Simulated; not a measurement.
CsH built on the CsCl prototype, relaxed with r2SCAN in a plane-wave code. Space group Pm-3m (No. 221), cubic; a = 3.813 Å in the conventional setting, 27.72 Å³ an atom. Around Cs lie 8 H at 3.30 Å; around H lie 8 Cs at 3.30 Å.

The axes x, y and z are those of this cell:
```
Cs H
1.0
     3.81309    0.00000    0.00000
     0.00000    3.81309    0.00000
     0.00000    0.00000    3.81309
Cs H
1 1
Direct
  0.00000 0.00000 0.00000
  0.50000 0.50000 0.50000
```

Unstrained: The PBE gap is indirect, 2.682 eV (R to X), below the direct gap of 2.756 eV at R. r2SCAN gives a direct gap of 3.182 eV at R. With HSE06 the valence top lies at R and the conduction bottom at X, 3.621 eV higher; the smallest vertical gap, at R, is 3.662 eV. Meshes: PBE 6×6×6, r2SCAN 6×6×6, HSE06 4×4×4. Strains are changes of length per length. After each strain the atoms were relaxed again with r2SCAN within the symmetry that the strain leaves, so tilts or polar shifts that break it weren't tested; points keep the names that they have in the unstrained zone. No spin polarisation. The prototype was imposed, so other structures may be more stable.

(1) One strain changed the r2SCAN stress by xx +0.05, yy +0.05, zz -1.65 GPa (compression positive) and the gap by -0.197 eV (PBE), -0.195 eV (r2SCAN), -0.210 eV (HSE06). Which kind of strain was it, and roughly how large?

(2) Apply epitaxial -4.03 % in the xy plane, free normal strain -0.04 %. How far does the gap move, against the unstrained cell?

(3) Apply epitaxial -0.44 % in the plane normal to [111], free normal strain +0.25 %. How far does the gap move, against the unstrained cell?

Answers

(1) Uniaxial +4.31 % along z, other directions held. The pattern of the stress gives the kind; the size needs the stiffness, so it is an estimate.

(2) PBE: the gap goes from 2.682 to 2.516 eV (-0.166 eV); it turns from indirect (R → X) to direct (R). r2SCAN: the gap goes from 3.182 to 2.939 eV (-0.243 eV). HSE06: the gap goes from 3.621 to 3.426 eV (-0.195 eV); it turns from indirect (R → X) to direct (R). The r2SCAN energy rises by 13.6 meV an atom.

(3) PBE: the gap goes from 2.682 to 2.697 eV (+0.015 eV). r2SCAN: the gap goes from 3.182 to 3.151 eV (-0.031 eV). HSE06: the gap goes from 3.621 to 3.632 eV (+0.011 eV); it turns from indirect (R → X) to direct (R). The r2SCAN energy rises by 0.1 meV an atom.

Spin-orbit coupling is left out.

The meshes of the hybrids are coarse, so their gaps aren't converged to the digits shown.

Time and hardware: 15 timed runs behind this (inputs of 2 atoms) took 0.47 to 56 s of wall time each (median 4.9 s), on 2 to 4 threads of Arm Neoverse V2 or Intel Xeon at 2.5 GHz (Skylake/Cascade Lake). Of these: PBE single point (3 runs), 0.47 to 0.57 s each on 4 threads; r2SCAN single point (4 runs), 1.1 to 4.9 s each on 2 to 4 threads; PBE band structure, 3.2 s on 2 threads; HSE06 single point (4 runs), 7.8 to 56 s each on 2 to 4 threads; PBE relaxation, 10 s on 2 threads; r2SCAN relaxation, 11 s on 2 threads. Launch command of the longest: `dft run input.yaml --threads 2 --pin off --max-ram 2211MiB --backend cpu --events-out ev --progress --plain --runs-dir out`. Each time covers all that its run computed. The hosts were shared, and the program was a development build.
